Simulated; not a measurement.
The calculation used an electronic-structure code, DFT PBE, scalar-relativistic, plane waves, PAW. Cutoff 420 eV, Γ-centred meshes of about 0.25 Å⁻¹ or finer for metals and 0.3 Å⁻¹ for insulators (2π included), Gaussian smearing. No spin polarisation.

Relaxed structures of Ta2SN4, with energies over the first row. Coordination counts N atoms around S and Ta (those within 1.25 times the shortest such distance or 1.15 times the sum of covalent radii; the shortest distance is added where it is long for a bond).

```csv
#,form,sites,V (Å³/atom),coordination,ΔE (meV/atom)
1,Cm,"Ta 4b; S 2a; N 4b, 2a, 2a",19.4,"Ta 4, S 2",0
2,P2/m,"Ta 1g, 1f; S 1a; N 2n, 2m",14.7,"Ta 6, S 2",69
```

A further structure, relaxed alike:

```yaml
crystal:
  lattice:
    - [3.20131, 0.00000, 0.00000]
    - [-0.27628, 5.32672, 0.00000]
    - [-1.50690, -0.77456, 5.27968]
  atoms:
    - { symbol: Ta, position: [0.00000, 0.00000, 0.00000] }
    - { symbol: Ta, position: [0.50000, 0.50000, 0.00000] }
    - { symbol: S, position: [0.50000, 0.00000, 0.50000] }
    - { symbol: N, position: [0.40034, 0.81049, 0.79312] }
    - { symbol: N, position: [0.88340, 0.30424, 0.79882] }
    - { symbol: N, position: [0.11660, 0.69576, 0.20118] }
    - { symbol: N, position: [0.59966, 0.18951, 0.20688] }
```

Q: Place it among the others.

A: It is the highest, 145 meV/atom above row 1, with space group P-1 (No. 2) and 12.9 Å³/atom. Counting N atoms around S and Ta, this cell has Ta 6, S 4 from 2.1 Å and row 1 has Ta 4, S 2. Ta on its first site has 6 N at 2.08–2.15 Å, 2 S at 2.80 Å and 6 Ta at 3.04–3.20 Å; Ta on its second site is surrounded by 6 N at 2.10–2.13 Å and 6 Ta at 3.04–3.20 Å; around S lie 4 N at 2.10–2.21 Å and 2 Ta at 2.80 Å; N on its first site is surrounded by 3 Ta at 2.08–2.15 Å and 1 S at 2.10 Å; 1 more site not described.

No dispersion correction is applied, so the spacing and binding between layers, chains or molecules are poorly described (Cm), and this can change margins and order among such cells. These runs have no spin–orbit coupling, which can matter for Ta. Trial moments fell under 0.15 μB along the way in P2/m and P-1; another start might hold them. With atoms moved at random, row 1 (by 37 meV/atom) fell into a lower structure. Row 2 and the further cell had no clear such test and can be saddle points.

Wall time of the runs, where recorded: PBE single point (4 runs, 7 atoms), 74 to 89 s each on one thread; PBE cell relaxation (3 runs, 7 atoms), 8.1 to 10 min each on one thread; PBE phonon run, 33 min on 3 threads. They ran on Intel Xeon at 2.5 GHz (Skylake/Cascade Lake). Launch command of the longest: `dft run input.yaml --threads 3 --pin off --max-ram 7680MiB --backend cpu --events-out ev --progress --plain --runs-dir out`. This isn't a like-for-like benchmark. The hosts were shared, so the times are rough. The program was a development build.
